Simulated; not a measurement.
MoI: from a trial structure to a relaxed crystal

Method: DFT PBE, scalar-relativistic, plane waves, PAW. Cutoff 420 eV, Γ-centred k mesh, Gaussian smearing, no spin polarisation in the final step.

The start puts MoI on the nickel arsenide structure type (P6_3/mmc, No. 194), with Mo in place of Ni, I in place of As, at a guessed volume.

```yaml
crystal:
  lattice:
    - [4.40194, 0.00000, 0.00000]
    - [-2.20097, 3.81219, 0.00000]
    - [0.00000, 0.00000, 6.28848]
  atoms:
    - { symbol: Mo, position: [0.00000, 0.00000, 0.00000] }
    - { symbol: Mo, position: [0.00000, 0.00000, 0.50000] }
    - { symbol: I, position: [0.33333, 0.66667, 0.25000] }
    - { symbol: I, position: [0.66667, 0.33333, 0.75000] }
```

Cell and atoms relax at zero pressure; the relaxation can't lower the symmetry of the start. After a coarse first stage the cell is made exact in the group found at 0.06 Å.

Formation energies are uncorrected and refer to the elements' standard structures at the same level.

Q: What does it relax into?

A: It keeps P6_3/mmc (No. 194). The result has the nickel arsenide (Mo on Ni sites) structure. Conventional cell: a = 4.595 Å, c = 5.072 Å. Around Mo lie 2 Mo at 2.54 Å and 6 I at 2.94 Å; I is coordinated by 6 Mo at 2.94 Å and 6 I at 3.67 Å.

```cif
data_structure
_symmetry_space_group_name_H-M 'P6_3/mmc'
_symmetry_Int_Tables_number 194
_cell_length_a 4.5952
_cell_length_b 4.5952
_cell_length_c 5.0724
_cell_angle_alpha 90.000
_cell_angle_beta 90.000
_cell_angle_gamma 120.000
_cell_volume 92.76
loop_
_atom_site_label
_atom_site_type_symbol
_atom_site_symmetry_multiplicity
_atom_site_Wyckoff_symbol
_atom_site_fract_x
_atom_site_fract_y
_atom_site_fract_z
_atom_site_occupancy
Mo1 Mo 2 a 0.00000 0.00000 0.00000 1
I1 I 2 c 0.33333 0.66667 0.25000 1
```

Q: What are its volume, energy, density and gap?

A: The volume per atom is 23.19 Å³. The density is 7.98 g/cm³ and the energy over the elements is 0.97 eV/atom. The gap on the 12×12×10 mesh is 0 eV (a metal).

The final run used a 12×12×10 mesh on its 4-atom cell and 0.10 eV smearing. For metals, differences of a few meV/atom aren't resolved. Spin–orbit coupling is left out. A structure relaxed within its symmetry needn't be a true minimum. The steps took of the order of 4 core-minutes in all.